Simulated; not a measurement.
## Polymorphs of BeCd3Te4

Computed with DFT PBE, scalar-relativistic, plane waves, PAW. Settings: cutoff 420 eV, Γ-centred meshes spaced at most about 0.3 Å⁻¹ (2π included), Gaussian smearing. No spin polarisation.

Energies over the elements count from the elements' standard structures at the same level, with no fitted energy shifts.

All energies are static (0 K, no zero-point motion). Only the structures computed here compete, so a lower one can exist. Spin–orbit coupling, which can matter for Te, is left out. Kohn–Sham gaps at this level usually fall short of measured ones. The missing spin–orbit coupling can work the other way here. The reference form of Te is held partly by dispersion forces, which this level lacks.

Invented guesses were relaxed alike, and ends that match in structure were merged. ΔE counts from the first row. Coordination counts Te atoms around Be and Cd (those within 1.25 times the shortest such distance or 1.15 times the sum of covalent radii; a plus sign parts nearer from farther groups).

```csv
#,reached from,type and space group,atoms,Å³/atom,coordination,ΔE (meV/atom),gap on mesh (eV)
1,a cell proposed by chemical analogy,Pmn2_1 (No. 31),16,32.2,"Be 4, Cd 4",0,1.08
2,a cell proposed by chemical analogy,I-42m (No. 121),8,32.2,"Be 4, Cd 4",1,1.07
3,a cell proposed by chemical analogy,P-43m (No. 215),8,32.4,"Be 4, Cd 4",15,1.11
4,MnCd3Te4 type (Pmm2),Pmm2 (No. 25),8,32.4,"Be 4, Cd 4",17,0.96
5,a cell proposed by chemical analogy,P-4m2 (No. 115),8,32.5,"Be 4, Cd 4",33,0.94
6,InGa3N4 type (P3m1),P3m1 (No. 156),8,32.8,"Be 1+3, Cd 4",61,0.89
```

The first two are tied within the noise. The first: Space group Pmn2_1 (No. 31), orthorhombic, a = 8.978 Å, b = 7.771 Å, c = 7.394 Å. Around Be lie 4 Te at 2.46–2.48 Å; Cd on a site of symmetry 1 is surrounded by 4 Te at 2.85–2.86 Å; Cd on a site of symmetry m is surrounded by 4 Te at 2.85–2.89 Å; around Te on a site of symmetry m lie 1 Be at 2.46 Å and 3 Cd at 2.85–2.87 Å; around Te on a second site of symmetry m lie 1 Be at 2.47 Å and 3 Cd at 2.85 Å; 1 more site not described. Its energy over the elements is −0.419 eV/atom. It lies below the elements, which doesn't yet make it stable against other compounds or structures. An observed structure of this formula, if there is one, may be missing.

```
Be Cd Te
1.0
     8.97812    0.00000    0.00000
     0.00000    7.77112    0.00000
     0.00000    0.00000    7.39420
Be Cd Te
2 6 8
Direct
  0.50000 0.17138 0.49716
  0.00000 0.82862 0.99716
  0.75214 0.32922 0.00144
  0.24786 0.32922 0.00144
  0.00000 0.15356 0.49861
  0.25214 0.67078 0.50144
  0.74786 0.67078 0.50144
  0.50000 0.84644 0.99860
  0.00000 0.12729 0.88548
  0.50000 0.17722 0.83153
  0.27339 0.31965 0.38717
  0.72661 0.31965 0.38717
  0.50000 0.87271 0.38548
  0.00000 0.82278 0.33153
  0.77339 0.68035 0.88717
  0.22661 0.68035 0.88717
```

The second: Space group I-42m (No. 121), tetragonal, a = 6.379 Å, c = 12.680 Å. Around Be lie 4 Te at 2.48 Å; around Cd on a site of symmetry -4 lie 4 Te at 2.85 Å; around Cd on a site of symmetry -42m lie 4 Te at 2.88 Å; Te is surrounded by 1 Be at 2.48 Å and 3 Cd at 2.85–2.88 Å. Counting Te atoms around Be and Cd, the first and the second both have Be 4, Cd 4. Cells relaxed within their symmetry can be saddle points.
